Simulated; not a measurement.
Level of theory: DFT PBE, scalar-relativistic, plane waves, PAW. All cells share a 420 eV cutoff and Γ-centred k meshes spaced at most about 0.3 Å⁻¹ (about 0.25 or finer for metals, 2π included). No spin polarisation.

Each guess is relaxed in cell and atoms at zero pressure, on a coarse mesh first where it starts far from rest and then on a converged one. The steps can't lower the symmetry of the start, but it can rise. Energies are static (0 K, no zero-point motion).

Two unrelaxed guesses for HfAl3N4:

A.

```
Hf Al N
1.0
     4.75687    0.00000    0.00000
     0.00000    4.75687    0.00000
     0.00000    0.00000    4.75687
Hf Al N
1 3 4
Cartesian
  0.0000 0.0000 0.0000
  2.3784 0.0000 2.3784
  2.3784 2.3784 0.0000
  0.0000 2.3784 2.3784
  0.0000 2.3784 0.0000
  2.3784 2.3784 2.3784
  0.0000 0.0000 2.3784
  2.3784 0.0000 0.0000
```

B.

```
Hf Al N
1.0
     4.75687    0.00000    0.00000
     0.00000    4.75687    0.00000
     0.00000    0.00000    4.75687
Hf Al N
1 3 4
Direct
  0.50000 0.50000 0.50000
  0.00000 0.00000 0.50000
  0.50000 0.00000 0.00000
  0.00000 0.50000 0.00000
  0.50000 0.50000 0.00000
  0.00000 0.50000 0.50000
  0.50000 0.00000 0.50000
  0.00000 0.00000 0.00000
```

**Question.** Do they relax into the same structure? If not, which is lower?

**Answer.** Yes. Both fall into one structure. A: Pm-3m at 13.5 Å³/atom → Pm-3m at 9.7 Å³/atom; B: Pm-3m at 13.5 Å³/atom → Pm-3m at 9.7 Å³/atom. Conventional cell: a = 4.272 Å. Around Hf lie 6 N at 2.14 Å and 12 Al at 3.02 Å; Al is surrounded by 6 N at 2.14 Å, 4 Hf at 3.02 Å and 8 Al at 3.02 Å; around N on a site of symmetry 4/mmm lie 2 Hf at 2.14 Å and 4 Al at 2.14 Å; N on a site of symmetry m-3m is surrounded by 6 Al at 2.14 Å.

```
Hf Al N
1.0
     4.27236    0.00000    0.00000
     0.00000    4.27236    0.00000
     0.00000    0.00000    4.27236
Hf Al N
1 3 4
Direct
  0.50000 0.50000 0.50000
  0.00000 0.00000 0.50000
  0.50000 0.00000 0.00000
  0.00000 0.50000 0.00000
  0.50000 0.50000 0.00000
  0.00000 0.50000 0.50000
  0.50000 0.00000 0.50000
  0.00000 0.00000 0.00000
```

Ends held by symmetry can be saddle points. This end isn't the lowest form computed: that has Hf and Al ordered on zinc blende sites, space group P-4m2 (No. 115) and lies 197 meV/atom below it. Spin–orbit coupling, which can matter for Hf, is left out. The cell is a metal run without spin; a magnetic state may lie lower. Some candidate types were left out of the draw beforehand, so a known form may be missing.
